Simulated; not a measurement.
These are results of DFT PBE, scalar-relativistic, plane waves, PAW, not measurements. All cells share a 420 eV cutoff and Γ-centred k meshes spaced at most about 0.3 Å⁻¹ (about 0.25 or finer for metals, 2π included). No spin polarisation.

These are static total energies at zero pressure.

Compare these two cells of Sn3Te2O, each relaxed at this level.

A.

```xyz
6
Lattice="5.9132 0.0000 0.0000 -2.9566 5.1209 0.0000 0.0000 0.0000 5.9277" Properties=species:S:1:pos:R:3 pbc="T T T"
Sn    2.9566    0.0000    2.9638
Sn   -1.4783    2.5605    2.9638
Sn    1.4783    2.5605    2.9638
Te    0.0000    3.4140    0.0000
Te    2.9566    1.7070    0.0000
O     0.0000    0.0000    2.9638
```

B.

```xyz
6
Lattice="6.7649 0.0000 0.0000 -3.3824 5.8585 0.0000 0.0000 0.0000 4.8846" Properties=species:S:1:pos:R:3 pbc="T T T"
Sn    3.3824    0.0000    2.4423
Sn    1.6912    2.9293    2.4423
Sn   -1.6912    2.9293    2.4423
Te    0.0000    3.9057    0.0000
Te    3.3824    1.9528    0.0000
O     0.0000    0.0000    0.0000
```

Task: Which form is favoured at zero pressure, and by what margin per atom?

Result: A is lower, by 0.32 eV/atom. A has space group P6/mmm (No. 191), 29.9 Å³/atom and no gap on its mesh; B has space group P6/mmm (No. 191), 32.3 Å³/atom and no gap. The shortest distance is 2.96 Å (Sn–O and Sn–Sn) in A and 3.13 Å (Sn–Te) in B. The denser one is the lower, and pressure would at first widen the difference. Even the lower one lies +0.26 eV/atom against the reference forms of the elements (uncorrected), so neither is stable at this level. In A, Sn is surrounded by 4 Sn at 2.96 Å, 2 O at 2.96 Å and 4 Te at 3.42 Å; around Te lie 3 Te at 3.41 Å and 6 Sn at 3.42 Å; O has 6 Sn at 2.96 Å (long contacts). In B, Sn is surrounded by 4 Te at 3.13 Å, 4 Sn at 3.38 Å and 4 O at 4.17 Å; Te is surrounded by 6 Sn at 3.13 Å, 3 O at 3.91 Å and 3 Te at 3.91 Å; around O lie 6 Te at 3.91 Å and 12 Sn at 4.17 Å (long contacts). Both come from invented guesses. The lowest form computed isn't among them: it has space group R-3m (No. 166), 25.5 Å³/atom and lies 0.35 eV/atom below the best shown.

Spin–orbit coupling, which can matter for Te, is left out. The zero gap of P6/mmm at 32.3 Å³/atom may come from the functional, which often closes small gaps. Cells relaxed within their symmetry can be saddle points. Some structure types and database cells were kept out of the candidates from the start, so a known form may be missing.
